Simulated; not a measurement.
# RbGdO2 with hamiltonian.hubbard, scf.max_iter changed

Level of theory: PBEsol, collinear spin, scalar-relativistic; plane waves to 420 eV (PAW set soft_2), k-mesh 9×9×9. These are the settings of the reference run.

Cell:

```xyz
4
Lattice="1.7589 1.0155 6.4536 -1.7589 1.0155 6.4536 0.0000 -2.0311 6.4536" Properties=species:S:1:pos:R:3 pbc="T T T"
Rb    0.0000    0.0000    9.6804
Gd    0.0000    0.0000    0.0000
O     0.0000    0.0000    5.3011
O     0.0000    0.0000   14.0596
```

The reference run of this cell is solved again as a single point with these keys changed:

| key | reference run | changed run |
| --- | --- | --- |
| hamiltonian.hubbard | not typed | {sites: [{species: Gd, l: f, u_eff: 20.0}]} |
| scf.max_iter | not typed | 60 |

Problem. How far do the results move?

Solution. 

| quantity | reference run | changed run |
| --- | --- | --- |
| pressure (GPa) | 0.0 | 1.8 |
| largest force (eV/Å) | 0.00 | 0.23 |
| gap on the mesh (eV) | 2.89 | 3.24 |
| moment of the cell (μB) | 7.00 | 7.00 |

The Hamiltonian isn't the same, so energies aren't compared. It took 12 iterations. The change was made on purpose as a fault (an enormous or negative U); the changed values aren't properties of RbGdO2.

Caveats: the reference run: Gd without a U keeps its half-filled shell, but its 4f levels lie too near the Fermi level; the reference run: open f or d shells may hold a state above the lowest; a single point, atoms not relaxed again; a change of U can also leave the f or d shell in another state; semilocal functionals make gaps too small and can close them.

Time and hardware: of two timed runs behind this (inputs of 4 atoms), the shorter needed 2.9 s of wall time and the longer 6.9 s, on 8 threads of Intel Xeon 6975P-C (Granite Rapids). For example: PBEsol cell relaxation, 6.9 s. Launch command: `dft run input.yaml --threads 8 --pin off --max-ram 14336MiB --backend cpu --events-out ev --progress --plain --runs-dir out`. The hosts were shared with other jobs. The program was a development build.
